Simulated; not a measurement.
# antiNiAs-structured SrTe

The computed numbers are results of PBE, scalar-relativistic (no spin polarisation) in a plane-wave PAW code at 420 eV, 8×8×6 k-mesh, Gaussian smearing of 0.05 eV. The datasets are the program's generated set soft_2.

```
CELL_PARAMETERS angstrom
4.61790 0.00000 0.00000
-2.30895 3.99922 0.00000
0.00000 0.00000 8.27626
ATOMIC_POSITIONS crystal
Sr 0.33333 0.66667 0.25000
Sr 0.66667 0.33333 0.75000
Te 0.00000 0.00000 0.00000
Te 0.00000 0.00000 0.50000
```

This is a trial structure: the heavier alkaline earths' oxides and chalcogenides take the rock-salt structure.

Cell and atoms are those of this level's equilibrium.

Elastic constants come from the stress of slightly strained cells with relaxed atoms, in GPa, Voigt order xx, yy, zz, yz, xz, xy in the Cartesian frame of the vectors above.

Q: Give the elastic tensor.

A: 
```
51 21 15  0  0  0
21 51 15  0  0  0
15 15 80  0  0  0
 0  0  0 16  0  0
 0  0  0  0 16  0
 0  0  0  0  0 15
```

Q: Is the crystal mechanically stable, and what are its polycrystalline moduli?

A: Stable against homogeneous strain: the smallest eigenvalue of the tensor is 15.0 GPa. Hill averages: K = 31 GPa, G = 17.7 GPa, E = 45 GPa, ν = 0.26.

The equation of state, an independent route, gives B0 = 31 GPa; its match is the Reuss value, 31 GPa, which holds for uniform pressure.

Cost: 2 min on 2 threads of Arm Neoverse V2 (shared host), peak memory 0.74 GiB.

 Spin–orbit coupling, which matters for such heavy elements, is left out.
